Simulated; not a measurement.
Relaxed sheet of LaTeCl:

```yaml
crystal:
  lattice:
    - [4.26822, 0.00000, 0.00000]
    - [-2.13411, 3.69639, 0.00000]
    - [0.00000, 0.00000, 32.00000]
  periodic: [true, true, false]
  atoms:
    - { symbol: La, position: [0.00000, 0.00000, 0.49876] }
    - { symbol: Te, position: [0.33333, 0.66667, 0.55774] }
    - { symbol: Cl, position: [0.33333, 0.66667, 0.44350] }
```

The calculation used DFT PBE+D3(BJ), scalar-relativistic, plane waves, PAW. Cutoff 420 eV; k points 9×9×1 on the computed 3-atom cell (Γ-centred); Gaussian smearing, width 0.02 eV; no spin polarisation. The sheet is isolated along c (Coulomb cut-off).

Atoms relax at each strain; gaps are the least on the k mesh and, where one was run, the band path; stress is positive in compression. Unstrained, the thickness is 3.656 Å; its gap was read on the k mesh alone and doesn't compare with the rows, so it is left out.

Question: How does it respond to biaxial strain?

Answer: 
```
strain (%)  ΔE (meV/cell)  σxx (N/m)  σyy (N/m)      gap  thickness (Å)
        -4           77.3       2.10       2.10  1.32 eV          3.768
        -2           18.8       0.98       0.98  1.50 eV          3.712
        +2           17.8      -0.88      -0.88  1.83 eV          3.606
        +4           69.4      -1.64      -1.64  1.87 eV          3.561
        +7          203.4      -2.62      -2.62  1.82 eV          3.502
```

Spin-orbit coupling is left out, which matters for the bands of heavy elements. Empty f levels come out too low without a Hubbard U and can form the conduction band's edge or flat bands above it. The sheet is a generated trial structure of the 1H type, which may not exist.

The stresses at ±2 % give slopes of 46 (xx) and 46 N/m (yy), which are C11 + C12 and C22 + C12 of the sheet. The energy agrees: (ΔE₊ + ΔE₋)/(ε²·A) with A = 15.78 Å² is 93 N/m, against their sum of 93 N/m.

Wall times with 3 atoms in the input, where recorded: PBE+D3(BJ) cell relaxation, 18 s; PBE+D3(BJ) relaxation (5 runs), 32 to 42 s each. They ran on 2 threads of Intel Xeon Platinum 8259CL (Skylake/Cascade Lake). Launch command: `dft run input.yaml --threads 2 --pin off --max-ram 5632MiB --backend cpu --events-out ev --progress --plain --runs-dir out`. This isn't a like-for-like benchmark. The hosts were shared, so the times are rough. The program was a development build.
